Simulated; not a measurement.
Level of theory: DFT PBE, scalar-relativistic, plane waves, PAW. Settings: cutoff 420 eV, Γ-centred meshes spaced at most about 0.3 Å⁻¹, and about 0.25 Å⁻¹ or finer for metals (2π included), Gaussian smearing. Spin is collinear in cells that carry moments; the others ran without spin or lost their moments.

Temperature and zero-point effects are left out.

Compare these two cells of Al₃NiIr, each relaxed at this level.

A. (parallel moments up to 1.0 μB)

```cif
data_structure
_symmetry_space_group_name_H-M 'P6/mmm'
_symmetry_Int_Tables_number 191
_cell_length_a 5.1105
_cell_length_b 5.1105
_cell_length_c 4.8172
_cell_angle_alpha 90.000
_cell_angle_beta 90.000
_cell_angle_gamma 120.000
_cell_volume 108.96
loop_
_atom_site_label
_atom_site_type_symbol
_atom_site_symmetry_multiplicity
_atom_site_Wyckoff_symbol
_atom_site_fract_x
_atom_site_fract_y
_atom_site_fract_z
_atom_site_occupancy
Al1 Al 3 f 0.50000 0.00000 0.00000 1
Ni1 Ni 1 b 0.00000 0.00000 0.50000 1
Ir1 Ir 1 a 0.00000 0.00000 0.00000 1
```

B. (no moments)

```cif
data_structure
_symmetry_space_group_name_H-M 'Pm-3m'
_symmetry_Int_Tables_number 221
_cell_length_a 4.3277
_cell_length_b 4.3277
_cell_length_c 4.3277
_cell_angle_alpha 90.000
_cell_angle_beta 90.000
_cell_angle_gamma 90.000
_cell_volume 81.06
loop_
_atom_site_label
_atom_site_type_symbol
_atom_site_symmetry_multiplicity
_atom_site_Wyckoff_symbol
_atom_site_fract_x
_atom_site_fract_y
_atom_site_fract_z
_atom_site_occupancy
Al1 Al 3 c 0.50000 0.50000 0.00000 1
Ni1 Ni 1 b 0.50000 0.50000 0.50000 1
Ir1 Ir 1 a 0.00000 0.00000 0.00000 1
```

Question: Which form is favoured at zero pressure, and by what margin per atom?

Answer: B is lower, by 43 meV/atom. A has space group P6/mmm (No. 191), 21.8 Å³/atom and no gap on its mesh; B has the antiperovskite type, space group Pm-3m (No. 221), 16.2 Å³/atom and no gap. Counting all near atoms (those within 1.25 times the shortest distance at each site; a plus sign parts nearer from farther groups), A has Al 6, Ni 2, Ir 8 and B has Al 2, Ni 6, Ir 12+8. Their magnetic states differ too. The denser one is the lower, and pressure would at first widen the difference. Even the lower one lies +0.18 eV/atom against the reference forms of the elements (uncorrected), so neither is stable at this level. In A, Al is surrounded by 4 Al at 2.56 Å and 2 Ir at 2.56 Å; Ni has 2 Ir at 2.41 Å; around Ir lie 2 Ni at 2.41 Å and 6 Al at 2.56 Å. In B, Al has 2 Ni at 2.16 Å, 4 Ir at 3.06 Å and 8 Al at 3.06 Å; Ni has 6 Al at 2.16 Å; Ir is surrounded by 12 Al at 3.06 Å. Both come from invented guesses.

Spin–orbit coupling, which can matter for Ir, is left out. The magnetic state reached may not be the lowest. Cells relaxed within their symmetry can be saddle points. Some types were kept out of the candidates beforehand, so the set may lack a known form.
